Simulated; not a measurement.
## SnO2 with fluorine replacing O: Gradients around a point defect

Defect: fluorine replacing O, cell charge +1, 36 atoms; a supercell of SnO2 (rutile type, P4_2/mnm) built from a measured structure from the Crystallography Open Database (COD), with the ions relaxed around the defect (PBE).

```
Sn F O
1.0
     4.73800    4.73800    0.00000
    -4.73800    4.73800    0.00000
     0.00000    0.00000    9.55950
Sn F O
12 1 23
Direct
  0.97952 0.00000 0.00000
  0.00634 0.00000 0.33386
  0.00634 0.00000 0.66614
  0.49889 0.50000 0.00000
  0.49788 0.50000 0.33357
  0.49788 0.50000 0.66643
  0.51080 0.00000 0.17537
  0.50295 0.00000 0.50000
  0.51080 0.00000 0.82463
  0.99977 0.50000 0.16633
  0.99797 0.50000 0.50000
  0.99977 0.50000 0.83367
  0.30028 0.00000 0.00000
  0.30968 0.00000 0.33268
  0.30968 0.00000 0.66732
  0.80365 0.50000 0.00000
  0.80362 0.50000 0.33185
  0.80362 0.50000 0.66815
  0.49494 0.30251 0.16550
  0.50000 0.30479 0.50000
  0.49494 0.30251 0.83450
  0.00139 0.80773 0.16403
  0.00599 0.80532 0.50000
  0.00139 0.80773 0.83597
  0.67887 0.00000 0.00000
  0.70212 0.00000 0.33670
  0.70212 0.00000 0.66330
  0.19409 0.50000 0.00000
  0.19304 0.50000 0.33258
  0.19304 0.50000 0.66742
  0.49494 0.69749 0.16550
  0.50000 0.69521 0.50000
  0.49494 0.69749 0.83450
  0.00139 0.19227 0.16403
  0.00599 0.19468 0.50000
  0.00139 0.19227 0.83597
```

Atom numbers follow the list; atoms alike are taken as one site, whose name carries the number of the first.

The defect sits at fractional position (0.3003, 0.0000, 0.0000).

The numbers come from a DFT calculation (r2SCAN, plane waves and PAW, scalar-relativistic, 500 eV cutoff, Γ-centred 3×3×2 k-points, Fermi–Dirac smearing 0.01 eV, cell charge +1).

Conventions: |V_zz| ≥ |V_yy| ≥ |V_xx|, η = (V_xx − V_yy)/V_zz, C_Q = eQV_zz/h.

Moments used: Q(17O) = -25.58 mb. A dash for C_Q marks nuclei without such a moment.

The last gradient column comes from a run on the pure host: its own cell of 6 atoms at the same lattice, r2SCAN, 7×7×10 k-points, ions relaxed with PBE. Small differences can come from the two k-meshes.

Task: List the sites by distance from the defect with their parameters.

Result: The run is not spin-polarised.

```csv
site,atoms alike,distance (Å),V_zz (10²¹ V/m²),η,C_Q (MHz),V_zz (η) in the pure host
F,1,0.00,-9.42,0.23,–,O -10.31 (0.12)
Sn1,1,2.15,12.12,0.84,–,5.65 (0.52)
Sn7,2,2.19,13.22,0.03,–,5.65 (0.52)
O25,1,2.54,-10.93,0.05,6.76,-10.31 (0.12)
O22,4,2.85,-10.10,0.17,6.24,-10.31 (0.12)
O19,4,2.88,-10.63,0.31,6.58,-10.31 (0.12)
O14,2,3.18,-10.79,0.14,6.67,-10.31 (0.12)
O28,1,3.43,-10.38,0.16,6.42,-10.31 (0.12)
Sn4,1,3.60,5.33,0.12,–,5.65 (0.52)
O17,2,5.69,-10.45,0.14,6.46,-10.31 (0.12)
Sn11,1,6.18,6.15,0.29,–,5.65 (0.52)
```

The nearest sites are listed, then the nearest (where missing) and the farthest of each element: 11 of 20 sites, with |V_zz| up to 10.56 on the others.

Against the pure host, among the host's own atoms, the gradient tensor moves most on Sn1 at 2.15 Å, by 13.48 along its most changed direction (V_zz from 5.65 to 12.12, now along another axis); on Sn11, the farthest listed (6.18 Å), it moves by 0.82. On Sn1 the largest value lies along another axis than in the host, so the two V_zz can't be compared directly.

The impurity has 3 Sn at 2.15–2.19 Å.

The defect repeats with the cell of 36 atoms, so it feels its images. O28, Sn4, O17 and Sn11 lie about as near to a second image as to the first, so V_zz and η there (zeros too) aren't those beside a lone defect. The relaxation keeps the site symmetry mm2 of the start, so the impurity can move only along its axis; a start off the site could end lower. A uniform background compensates the cell's charge. Without spin–orbit coupling (the program notes it for Sn) the gradients can shift by some per cent, and by up to a factor of two, as the program warns. With these PAW files V_zz is typically within 2 to 3 % of all-electron values, but misses above 10 % occur on Sn.

The run took 4.2 min of wall time (4.2 min of CPU time) and 1.7 GiB at its peak, on 1 thread of Arm Neoverse V1 (aarch64; 8 cores open to the job, memory cap 3.0 GiB, no GPU), a shared host with a load of 0.7 a core.
